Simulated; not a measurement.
## LaO₄: competing structures

Level of theory: DFT PBE, scalar-relativistic, plane waves, PAW. Settings: cutoff 420 eV, Γ-centred meshes spaced at most about 0.3 Å⁻¹, and about 0.25 Å⁻¹ or finer for metals (2π included), Gaussian smearing. No spin polarisation.

The zero of energy is the elements' standard structures at the same level (O₂ as a molecule); no fitted shifts are applied.

These are static total energies at zero pressure. Larger cells and other orderings weren't all tried, so the list isn't exhaustive. In P6/mmm, I4/mmm, P-4m2, I4/m, R-3m and others an odd number of electrons in the primitive cell allows no gap without spin; a larger cell or a magnetic state could open one. A magnetic state wasn't ruled out in cells without spin, among them P6/mmm, I4/mmm, P-4m2, I4/m, R-3m and others.

Invented guesses were relaxed alike, and ends that match in structure were merged. ΔE counts from the first row. Coordination counts O atoms around La (those within 1.25 times the shortest such distance or 1.15 times the sum of covalent radii; a plus sign parts nearer from farther groups). The ends were matched against large subsets of the Crystallography Open Database and the Materials Project, so a missing match doesn't prove that a structure is unreported.

```csv
#,reached from,type and space group,atoms,Å³/atom,coordination,ΔE (meV/atom),gap on mesh (eV),in databases
1,random cell,P6/mmm (No. 191),5,11.9,La 12,0,0.00,no match
2,SrAl4 type (I4/mmm),I4/mmm (No. 139),5,12.0,La 10,99,0.00,no match
3,random cell,P-4m2 (No. 115),5,22.1,La 4+2,159,0.00,no match
4,YbAu4 type (I4/m),I4/m (No. 87),5,13.6,La 4+8,176,0.00,no match
5,random cell,R-3m (No. 166),5,14.7,La 6,840,0.00,no match
6,"GeF4 type (I-43m), changed on relaxing",Im-3m (No. 229),5,17.1,La 8,1001,0.00,no match
```

The lowest: Space group P6/mmm (No. 191), hexagonal, a = 4.227 Å, c = 3.844 Å. Around La lie 12 O at 2.73 Å; around O lie 1 O at 1.40 Å, 4 O at 2.44–2.45 Å and 3 La at 2.73 Å. Its energy over the elements is −1.25 eV/atom. Whether it is stable depends on the other phases of the system, which aren't compared here. An observed structure of this formula, if there is one, may be missing.

Space group P6/mmm (No. 191). a = 4.227 Å, b = 4.227 Å, c = 3.844 Å, α = 90.00°, β = 90.00°, γ = 120.00°
```csv
atom,site,symmetry,x,y,z
La,1b,6/mmm,0.0000,0.0000,0.5000
O,4h,3m.,0.3333,0.6667,0.1816
```

The second: Space group I4/mmm (No. 139), tetragonal, a = 4.398 Å, c = 6.200 Å. La is surrounded by 2 O at 2.49 Å and 8 O at 2.69 Å; O on a site of symmetry -4m2 has 4 O at 2.39 Å and 4 La at 2.69 Å; O on a site of symmetry 4mm has 1 O at 1.22 Å, 4 O at 2.39 Å and 1 La at 2.49 Å. Counting O atoms around La, the first has La 12 and the second has La 10. The first and the second both hold O–O pairs. Cells relaxed within their symmetry can be saddle points. Some types were kept out of the candidates beforehand, so the set may lack a known form.
